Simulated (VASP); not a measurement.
Crystal: CsRe.

```xyz
2
Lattice="0.0000 3.4223 3.4223 3.4223 0.0000 3.4223 3.4223 3.4223 0.0000" Properties=species:S:1:pos:R:3 pbc="T T T"
Cs    1.7112    1.7112    1.7112
Re    3.4223    3.4223    3.4223
```

The cell was built by a generator and needn't be a form met in nature.

Base run:

- Program: VASP 6.6.1
- Functional: BLYP
- Potentials or basis: VASP PAW PBE potentials, release 64 (Cs_sv, Re)
- Cutoff: 520 eV
- k mesh: 7 × 7 × 7
- Occupations: fermi-dirac, width 0.05 eV
- Spin: no spin polarisation

Its results: pressure 2.2 GPa.

**Question.** After a change of settings the same cell gave: pressure -3.0 GPa. Which change was it?
A. functional from BLYP to revPBE
B. functional from BLYP to PBE
C. functional from BLYP to PW91
D. functional from BLYP to PBEsol

**Answer.** D.

PBEsol binds more tightly than BLYP, so the same cell stands under less pressure.

Caveats: the PAW data sets were made with another functional, which shifts forces and pressure a little.

Run times: 12 timed runs behind this (inputs of 2 atoms) took 68 s to 6.7 min of wall time each (median 96 s), on one MPI rank of Intel Xeon Platinum 8259CL (Skylake/Cascade Lake). The hosts were shared with other jobs, which can slow a run.
